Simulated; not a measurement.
# Structures of TlSn$_{3}$: which is lowest?

Plane-wave DFT with scalar-relativistic PAW potentials, cutoff 500 eV, Γ-centred meshes chosen by cell and gap, Gaussian smearing with energies taken to zero width. Every cell was relaxed (cell and atoms) in a run of its own, within the symmetry of its start. Functional: r2SCAN.

Relaxed structures (starts from databases or built by putting these elements on another compound's sites):
A. Fm-3m, 4 atoms in the computed cell, a = 7.631 Å; sites (symmetry × multiplicity) Tl m-3m × 4, Sn -43m × 8 + m-3m × 4; start: built
B. Pm-3m, 4 atoms in the computed cell, a = 4.822 Å; sites (symmetry × multiplicity) Tl m-3m × 1, Sn 4/mm.m × 3; start: built

Question: Rank them by energy. Could pressure change the order?

Answer:
| structure | group | E − E(lowest) (meV/atom) | V (Å³/atom) | gap on mesh (eV) |
| --- | --- | --- | --- | --- |
| B | Pm-3m | 0.0 | 28.03 | 0.00 |
| A | Fm-3m | 8.4 | 27.78 | 0.00 |

B is lowest, 8 meV/atom under A. The two lowest differ in volume by under 3 %, too little for a first-order estimate of what pressure does to that pair (other pairs aren't weighed here); with rigid cells even 3 % in favour of the higher one would need about 2 GPa. Other structures may lie lower than all of these, and vibrations aren't counted.

Spin-orbit coupling is left out, which matters for the bands of heavy elements. For Tl, Pb and Bi spin-orbit coupling shifts energies too.

Timing: of two timed runs behind this (r2SCAN cell relaxation; inputs of 4 atoms), the shorter took 61 s of wall time and the longer 1.7 min, on one thread of Arm Neoverse V1. Launch command: `dft run input.yaml --threads 1 --pin off --max-ram 3072MiB --backend cpu --events-out ev --progress --plain --runs-dir out`. The hosts were shared, and the program was a development build.
